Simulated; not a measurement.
LaGa$_{2}$, a cell with some sites substituted

```
Ga La
1.0
    -0.00398    3.95467    4.08131
     4.08284    0.09978    3.97755
     4.17821    3.94628    0.00441
Ga La
4 2
Direct
  0.60574 0.64496 0.63086
  0.14003 0.61656 0.60290
  0.63187 0.60130 0.13614
  0.59200 0.14237 0.64936
  0.97358 0.01060 0.00006
  0.24464 0.25402 0.23439
```

Level: PBE, no spin polarisation; 420 eV; 4×4×4 (shifted by 0.5, 0.5, 0.5 steps) mesh; fermi-dirac occupations (width 0.015 eV); the program, fixed geometry.

(1) What does the stress say?

(2) Which element gives electrons and which takes them?

(3) Metal or insulator?

(4) Where is the largest force?

Origin: a cell with some sites substituted, so it need not be a known compound. Caveats: the k mesh is coarse if the cell is a metal; f levels without a U or exact exchange are poorly placed.

## Answers

(1) The pressure is 2.2 GPa (compression positive), so with the atoms held at these fractions the cell would first expand. The principal stresses -0.9, 1.4, 6.3 GPa differ, so its shape would change too.

(2) Bader charges in e: La +1.04, Ga -0.57 to -0.45. In the mean La gives up most and Ga takes most.

(3) It is a metal, with about 3.5 states/eV a cell as the mean within 0.25 eV of the Fermi level, mostly La d (45 %) and Ga p (35 %).

(4) The largest is on Ga4 (and as large on other atoms): 0.79 eV/Å, components (-0.70, 0.34, -0.12). It makes 157° with the line to a nearest neighbour, Ga2 at 2.60 Å, pointing away from it.

Time and hardware: the run behind this (6 atoms in its input) took 24 s (wall time) on 2 threads (processor not recorded). The program was a development build.
